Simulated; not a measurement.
# SrGaGeH: the cost of one run

Computed with an electronic-structure code (DFT PBE, scalar-relativistic, plane waves, PAW, unless a step's input says otherwise).

4 further runs of the same task are left out: 4 set aside as unsound or not needed.

## Step 1: The starting structure

It takes space group P3m1 (No. 156, trigonal). The conventional cell has a = 4.250 Å, b = 4.250 Å, c = 5.021 Å, α = 90.00°, β = 90.00°, γ = 120.00°. Sr (site symmetry 3m) has 3 H at 2.50 Å as nearest neighbours. Around Ga (site symmetry 3m) lie 1 H at 1.76 Å. Ge (site symmetry 3m) is surrounded by 3 Ga at 2.53 Å. H (site symmetry 3m) has 1 Ga at 1.76 Å and 3 Sr at 2.50 Å as nearest neighbours.

Structure file:

```
CELL_PARAMETERS angstrom
4.25020 0.00000 0.00000
-2.12510 3.68078 0.00000
0.00000 0.00000 5.02070
ATOMIC_POSITIONS crystal
Sr 0.33333 0.66667 0.00000
Ga 0.00000 0.00000 0.55670
Ge 0.66667 0.33333 0.43520
H 0.00000 0.00000 0.90670
```

Source of the structure: the Crystallography Open Database.

(A quick probe on a coarse mesh, which set the mesh and smearing, is not shown.)

## Step 3: Full relaxation

Input file input.yaml:

```yaml
crystal:
  lattice:
    - [4.2502, 0.0, 0.0]
    - [-2.1251, 3.6807811712, 0.0]
    - [0.0, 0.0, 5.0207]
  atoms:
    - { symbol: Sr, position: [0.3333333333, 0.6666666667, 0.0] }
    - { symbol: Ga, position: [0.0, 0.0, 0.5567] }
    - { symbol: Ge, position: [0.6666666667, 0.3333333333, 0.4352] }
    - { symbol: H, position: [0.0, 0.0, 0.9067] }
basis:
  ecutwfc: 420
kpoints:
  mp_grid: { grid: [12, 12, 6] }
hamiltonian:
  xc: pbe
scf:
  occupations: { method: gaussian, width: 0.02 }
output:
  forces: true
  stress: true
  eigenvalues: true
relax:
  adjacent_minimum: "off"
  f_tol: 0.02
  max_steps: 70
  cell: { stress_tol: 0.1 }
```

Launch:

```bash
> dft run input.yaml --threads 2 --pin off --max-ram 5120MiB --backend cpu --events-out ev --progress --plain --runs-dir out
```

**Question.** How long does this run take on 2 threads of Arm Neoverse V1, shared host, and how much memory does it need?

About 50 s, with a peak of 0.52 GiB.
